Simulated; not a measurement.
The cell is BeZnO2 as one 4-atom ordering (P3m1) on the wurtzite lattice; cell and atoms were relaxed with r2SCAN. The symmetry is P3m1 (No. 156, trigonal); a = 2.933 Å, c = 4.954 Å in the conventional setting, 9.23 Å³ an atom. Be has 4 O at 1.58–1.77 Å; Zn has 4 O at 1.92–1.94 Å; O has 1 Be at 1.58 Å and 3 Zn at 1.92 Å; O has 3 Be at 1.77 Å and 1 Zn at 1.94 Å.

4 runs of a plane-wave code on this cell differ in the functional (and in the settings that go with it). Levels are in eV from each run's valence top; v1 is the last filled band, c1 the first empty one.

Run A, mean stress +5.8 GPa (compression positive):
```tsv
point	v4	v3	v2	v1	c1	c2
Γ	-1.88	-0.85	0.00	0.00	2.30	7.65
M	-3.09	-3.08	-2.37	-0.68	6.69	7.36
K	-3.47	-2.54	-2.53	-1.80	6.78	9.03
A	-1.69	-1.69	-0.17	-0.17	4.11	6.33
```

Run B, mean stress 0.0 GPa (compression positive):
```tsv
point	v4	v3	v2	v1	c1	c2
Γ	-1.94	-0.85	0.00	0.00	2.81	8.47
M	-3.16	-3.10	-2.36	-0.70	7.29	8.05
K	-3.53	-2.56	-2.55	-1.81	7.36	9.78
A	-1.75	-1.75	-0.17	-0.17	4.63	7.05
```

Run C, mean stress +0.6 GPa (compression positive):
```tsv
point	v4	v3	v2	v1	c1	c2
Γ	-1.86	-0.85	0.00	0.00	4.06	9.66
M	-3.44	-3.16	-2.42	-0.74	8.50	9.37
K	-3.89	-2.88	-2.63	-2.03	8.53	11.02
A	-1.66	-1.66	-0.19	-0.19	5.94	8.26
```

Run D, mean stress +0.5 GPa (compression positive):
```tsv
point	v4	v3	v2	v1	c1	c2
Γ	-1.86	-0.84	0.00	0.00	4.79	10.42
M	-3.47	-3.18	-2.44	-0.75	9.26	10.13
K	-3.91	-2.89	-2.65	-2.04	9.28	11.79
A	-1.67	-1.67	-0.19	-0.19	6.71	9.01
```

**Question.** Match the runs to PBE, r2SCAN, HSE06, PBE0.

**Answer.** A is PBE, B is r2SCAN, C is HSE06, D is PBE0. In order of the gap: PBE 2.30, r2SCAN 2.81, HSE06 4.06, PBE0 4.79 eV. The stress vanishes for r2SCAN, which relaxed the cell.

Note: simulated data, non-magnetic, for a generated structure that need not be the stable one.

The stress of a hybrid is loosely converged in these runs.

The meshes of the hybrids are coarse, so their gaps aren't converged to the digits shown.

Wall-clock times with 4 atoms in the input: PBE band structure, 5.6 s; r2SCAN single point, 11 s; r2SCAN relaxation, 40 s; PBE relaxation, 47 s; PBE0 single point, 1.9 min; HSE06 single point, 1.9 min. They ran on 2 threads of Arm Neoverse V1. Launch command: `dft run input.yaml --threads 2 --pin off --max-ram 2211MiB --backend cpu --events-out ev --progress --plain --runs-dir out`. Each time covers all that its run computed. The hosts were shared, so the times are rough. The program was a development build.
